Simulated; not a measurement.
**Order these states of Zr₃CoO₈ by energy**

Zr₃CoO₈ is taken as a cell of a measured crystal with one cation replaced (not relaxed), 12 atoms in the cell. One Zr of COD entry 9016714 is replaced by Co, with no charge compensation.

```xyz
12
Lattice="5.1505 0.0000 0.0000 0.0000 5.2116 0.0000 -0.8529 0.0000 5.2485" Properties=species:S:1:pos:R:3 pbc="T T T"
Zr    1.2408    0.2059    1.0933
Zr    3.4833    2.8117    1.5310
Co    3.0568    5.0057    4.1552
Zr    0.8144    2.3999    3.7175
O     0.0665    1.7287    1.8091
O     4.6575    4.3345    0.8151
O     4.2311    3.4829    3.4393
O    -0.3599    0.8771    4.4334
O     1.9070    3.9447    2.5151
O     2.8171    1.3389    0.1092
O     2.3907    1.2669    2.7334
O     1.4805    3.8727    5.1393
```

Site labels below count the atoms in this order, from 1.

All numbers below come from an electronic-structure code, DFT, PBE+U, PAW, plane waves, scalar-relativistic.

```json
{"Hubbard term (Dudarev form)": "U − J = 3.32 eV on Co d, on Löwdin-orthonormalised all-electron atomic orbitals", "Plane-wave cutoff": "420 eV", "k-point mesh": "2×2×2 (Γ-centred)", "Occupations": "Fermi–Dirac smearing, 0.01 eV", "Valence electrons": "101"}
```

Site moments are integrals over atomic spheres and don't add up to the total.

A static U favours moments and orbital order; the result depends on U and need not be the measured state. With one magnetic atom in the cell its copies can only be parallel; orders in a larger cell may lie lower.

The mesh is coarse, so energy differences (and at times their sign) aren't converged.

Only collinear orders within this cell were tried; the true ground state may need a larger cell.

Q: Order these self-consistent states from lowest to highest free energy.
A. non-magnetic (no spin polarisation), no gap on the k-mesh; pressure -4.2 GPa
B. spin-polarised, site moments Co3 2.98, O6 0.26, O7 0.29, O8 0.29, O9 0.24, O12 0.24 μB, total 5.00 μB per cell, no gap on the k-mesh; pressure -0.5 GPa
C. spin-polarised with opposed moments on main-group atoms, site moments Co3 2.14, O6 -0.22, O7 -0.24, O8 -0.23, O9 -0.12, O12 -0.12 μB, total 1.00 μB per cell, no gap on the k-mesh; pressure -1.1 GPa
D. spin-polarised, site moments Co3 2.88, O6 0.26, O7 0.29, O8 0.19, O9 0.08, O12 0.08 μB, total 4.23 μB per cell, no gap on the k-mesh; pressure -0.7 GPa

A: D (0.0 meV/atom), C (7.1 meV/atom), B (14.2 meV/atom), A (80.9 meV/atom).

Timing: 4 timed runs behind this (inputs of 12 atoms) needed 3.2 to 26 s of wall time each, on 4 threads of Intel Xeon 6975P-C (Granite Rapids). Launch command: `dft run input.yaml --threads 4 --pin off --max-ram 9216MiB --backend cpu --events-out ev --progress --plain --runs-dir out`. The hosts were shared with other jobs. The program was a development build.
